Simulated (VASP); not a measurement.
# GaP: convergence, equation of state

GaP, F-43m (no. 216), 2 atoms in the cell. R2SCAN; PAW potentials Ga_d, P (PBE set). VASP 6.6.1.

Wanted: equilibrium volume within 0.2 %; bulk modulus within 1 %.

What the run is for: equation of state.

Caution: the series after EDIFF ran at its loose choice, so their scatter is partly unfinished convergence.

The series start from Plane-wave cutoff (eV): 370; k-point mesh: 7 × 7 × 7; Volumes: 5 from 0.92 to 1.08; Precision mode (PREC): Accurate; Electronic threshold (eV): 1e-6; Start of each volume: each volume from scratch. Each series keeps the choices made before it, and each single choice may use up half of a tolerance. Times cover all steps of a run.

## Plane-wave cutoff (eV)

| Plane-wave cutoff (eV) | Equilibrium volume (Å³/atom) | Bulk modulus (GPa) |
|---|---|---|
| 230 | 20.39 | 85.77 |
| 280 | 20.28 | 87.74 |
| 330 | 20.26 | 88.24 |
| 370 | 20.26 | 88.99 |
| 430 | 20.24 | 87.7 |
| 500 | 20.24 | 87.77 |
| 600 (reference) | 20.24 | 88.38 |

Chosen: 600; the next looser run is off by more than half of the tolerance, so convergence isn't shown beyond this value.

## k-point mesh

| k-point mesh | Equilibrium volume (Å³/atom) | Bulk modulus (GPa) |
|---|---|---|
| 2 × 2 × 2 | 21.82 | 80.27 |
| 3 × 3 × 3 | 20.6 | 87.5 |
| 4 × 4 × 4 | 20.34 | 88.6 |
| 5 × 5 × 5 | 20.27 | 88.59 |
| 6 × 6 × 6 | 20.25 | 88.5 |
| 7 × 7 × 7 | 20.24 | 88.38 |
| 9 × 9 × 9 | 20.24 | 88.28 |
| 11 × 11 × 11 (reference) | 20.24 | 88.24 |

Chosen: 6 × 6 × 6, the loosest value from which every tighter one stays within half of the tolerance.

## Volumes

| Volumes | Equilibrium volume (Å³/atom) | Bulk modulus (GPa) | Time (s) |
|---|---|---|---|
| 5 from 0.88 to 1.12 | 20.25 | 88.22 | 130 |
| 5 from 0.92 to 1.08 | 20.25 | 88.5 | 125 |
| 7 from 0.91 to 1.09 (reference) | 20.25 | 88.41 | 171 |

Chosen: 5 from 0.88 to 1.12.

## Precision mode (PREC)

| Precision mode (PREC) | Equilibrium volume (Å³/atom) | Bulk modulus (GPa) | Time (s) |
|---|---|---|---|
| SingleN | 20.29 | 88.76 | 61 |
| Normal | 20.27 | 88.15 | 71 |
| Accurate (reference) | 20.25 | 88.22 | 130 |

Chosen: Normal.

## Electronic threshold (eV)

| Electronic threshold (eV) | Equilibrium volume (Å³/atom) | Bulk modulus (GPa) | Time (s) |
|---|---|---|---|
| 0.001 | 20.27 | 87.82 | 54 |
| 0.0001 | 20.27 | 88.16 | 54 |
| 1e-5 | 20.27 | 88.16 | 58 |
| 1e-6 | 20.27 | 88.15 | 71 |
| 1e-7 (reference) | 20.27 | 88.15 | 77 |

Chosen: 0.001.

## Start of each volume

| Start of each volume | Equilibrium volume (Å³/atom) | Bulk modulus (GPa) | Time (s) |
|---|---|---|---|
| each volume from scratch | 20.27 | 87.82 | 54 |
| orbitals of the volume before (WAVECAR) | 20.26 | 88.37 | 38 |

Chosen: each volume from scratch; no other choice that stays within half of the tolerance saves 30 % of the time.

## All choices together

| Input | Equilibrium volume (Å³/atom) | Bulk modulus (GPa) |
|---|---|---|
| the program's defaults (naive) | 20.39 | 86.85 |
| chosen settings | 20.27 | 87.82 |
| reference settings throughout | 20.24 | 88.18 |

The chosen settings stay within the tolerance of the reference run, but the reference itself isn't shown to be converged in: Plane-wave cutoff (eV).

## The input

INCAR:
```
SYSTEM = GaP
METAGGA  = R2SCAN         ! meta-GGA
ISMEAR   = 0              ! smearing method
SIGMA    = 0.03           ! smearing width, eV
LWAVE    = .FALSE.        ! write WAVECAR
LCHARG   = .FALSE.        ! write CHGCAR
ISIF     = 2              ! what is computed and relaxed
NSW      = 0              ! ionic steps
PREC     = Normal         ! precision mode
LASPH    = .TRUE.         ! aspherical terms in the spheres
LREAL    = .FALSE.        ! projectors in reciprocal space
ALGO     = Normal         ! electronic algorithm
EDIFF    = 0.001          ! SCF threshold, eV
NELM     = 120            ! most SCF steps
GGA_COMPAT= .FALSE.      
ENCUT    = 600            ! plane-wave cutoff, eV
EFERMI   = MIDGAP       
LMIXTAU  = .TRUE.       
KPAR     = 2             
```

KPOINTS:
```
Automatic mesh
0
Gamma
  6 6 6
  0 0 0
```

POSCAR.step1:
```
GaP
1.0
    0.0000000000      2.6115633931      2.6115633931
    2.6115633931      0.0000000000      2.6115633931
    2.6115633931      2.6115633931      0.0000000000
Ga P
1 1
Direct
    0.0000000000      0.0000000000      0.0000000000
    0.7500000000      0.7500000000      0.7500000000
```

POSCAR.step2:
```
GaP
1.0
    0.0000000000      2.6696170428      2.6696170428
    2.6696170428      0.0000000000      2.6696170428
    2.6696170428      2.6696170428      0.0000000000
Ga P
1 1
Direct
    0.0000000000      0.0000000000      0.0000000000
    0.7500000000      0.7500000000      0.7500000000
```

POSCAR.step3:
```
GaP
1.0
    0.0000000000      2.7252500000      2.7252500000
    2.7252500000      0.0000000000      2.7252500000
    2.7252500000      2.7252500000      0.0000000000
Ga P
1 1
Direct
    0.0000000000      0.0000000000      0.0000000000
    0.7500000000      0.7500000000      0.7500000000
```

POSCAR.step4:
```
GaP
1.0
    0.0000000000      2.7786998443      2.7786998443
    2.7786998443      0.0000000000      2.7786998443
    2.7786998443      2.7786998443      0.0000000000
Ga P
1 1
Direct
    0.0000000000      0.0000000000      0.0000000000
    0.7500000000      0.7500000000      0.7500000000
```

POSCAR.step5:
```
GaP
1.0
    0.0000000000      2.8301689102      2.8301689102
    2.8301689102      0.0000000000      2.8301689102
    2.8301689102      2.8301689102      0.0000000000
Ga P
1 1
Direct
    0.0000000000      0.0000000000      0.0000000000
    0.7500000000      0.7500000000      0.7500000000
```

Commands (each step's output is kept before the next begins):
```
cat potpaw_PBE.64/Ga_d/POTCAR potpaw_PBE.64/P/POTCAR > POTCAR
cp POSCAR.step1 POSCAR
mpirun -np 2 vasp_std > vasp.out
cp POSCAR.step2 POSCAR
mpirun -np 2 vasp_std > vasp.out
cp POSCAR.step3 POSCAR
mpirun -np 2 vasp_std > vasp.out
cp POSCAR.step4 POSCAR
mpirun -np 2 vasp_std > vasp.out
cp POSCAR.step5 POSCAR
mpirun -np 2 vasp_std > vasp.out
```

The chosen input took VASP 6.6.1 54 s on 2 cores (Intel Xeon Platinum 8124M @ 3.00GHz (Skylake/Cascade Lake)), a shared host.

## An input that fails: cutoff far too low, on coarse grids (PREC = Low)

It runs to its end, but against the unchanged starting input it is off by 1.3 % in the equilibrium volume, 62 % in the bulk modulus.

Changes against the starting input:
```
(all steps)
- PREC = Accurate
- NELM = 120
- ENCUT = 370
+ PREC = Low
+ NELM = 79
+ ENCUT = 170
```
